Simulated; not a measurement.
Theory: DFT PBE, scalar-relativistic, plane waves, PAW. Several structures of Si5Mo2 were relaxed, and the powder pattern of one of them was computed from 10° to 70° in 2θ (λ = 1.5406 Å; lines under 1 % are left out).

Cu Kα1 powder pattern (kinematic, no thermal factors).
```json
{"2θ (°)": "16.91", "relative intensity": "1"}
{"2θ (°)": "19.59", "relative intensity": "100"}
{"2θ (°)": "23.88", "relative intensity": "15"}
{"2θ (°)": "25.99", "relative intensity": "4"}
{"2θ (°)": "29.41", "relative intensity": "1"}
{"2θ (°)": "31.34", "relative intensity": "6"}
{"2θ (°)": "34.19", "relative intensity": "1"}
{"2θ (°)": "39.57", "relative intensity": "24"}
{"2θ (°)": "39.71", "relative intensity": "55"}
{"2θ (°)": "39.79", "relative intensity": "47"}
{"2θ (°)": "42.14", "relative intensity": "35"}
{"2θ (°)": "43.31", "relative intensity": "3"}
{"2θ (°)": "43.51", "relative intensity": "4"}
{"2θ (°)": "47.06", "relative intensity": "29"}
{"2θ (°)": "48.89", "relative intensity": "14"}
{"2θ (°)": "49.44", "relative intensity": "16"}
{"2θ (°)": "53.27", "relative intensity": "20"}
{"2θ (°)": "53.45", "relative intensity": "8"}
{"2θ (°)": "59.23", "relative intensity": "3"}
{"2θ (°)": "61.01", "relative intensity": "1"}
{"2θ (°)": "61.38", "relative intensity": "5"}
{"2θ (°)": "61.49", "relative intensity": "8"}
{"2θ (°)": "64.63", "relative intensity": "3"}
{"2θ (°)": "65.41", "relative intensity": "3"}
{"2θ (°)": "68.10", "relative intensity": "1"}
```

**Question.** Which structure gives it?
A.

```
Si Mo
1.0
     4.58231    0.00000    0.00000
     1.53502    4.38375    0.00000
     1.95148    1.23462    5.42253
Si Mo
5 2
Direct
  0.61696 0.62440 0.96083
  0.17277 0.31091 0.94796
  0.79126 0.81371 0.50981
  0.32643 0.31972 0.48860
  0.97582 0.82237 0.06927
  0.35286 0.88846 0.29137
  0.76390 0.22045 0.73216
```

B.

```
Si Mo
1.0
     5.24033    0.00000    0.00000
     0.00000    3.72296    2.85145
     0.00000   -3.72296    2.85145
Si Mo
5 2
Direct
  0.00000 0.55273 0.14627
  0.00000 0.14627 0.55273
  0.50000 0.04359 0.53702
  0.50000 0.53702 0.04359
  0.00000 0.65797 0.65797
  0.25579 0.02978 0.02978
  0.74421 0.02978 0.02978
```

C.

```
Si Mo
1.0
     5.04850    0.00000    0.00000
    -2.52425    4.37213    0.00000
     0.00000    0.00000    4.63500
Si Mo
5 2
Direct
  0.50000 0.00000 0.50000
  0.00000 0.50000 0.50000
  0.50000 0.50000 0.50000
  0.00000 0.00000 0.50000
  0.00000 0.00000 0.00000
  0.33333 0.66667 0.96568
  0.66667 0.33333 0.03432
```

**Answer.** B. Its strongest line, at 2θ = 19.59°, has d = λ/(2 sin θ) = 4.527 Å and is the (0 1 1) reflection of the conventional Amm2 cell with a = 5.240 Å, b = 7.446 Å, c = 5.703 Å. The others have their strongest lines at 29.3° (A); 40.7° (C).

The cells needn't be stable.
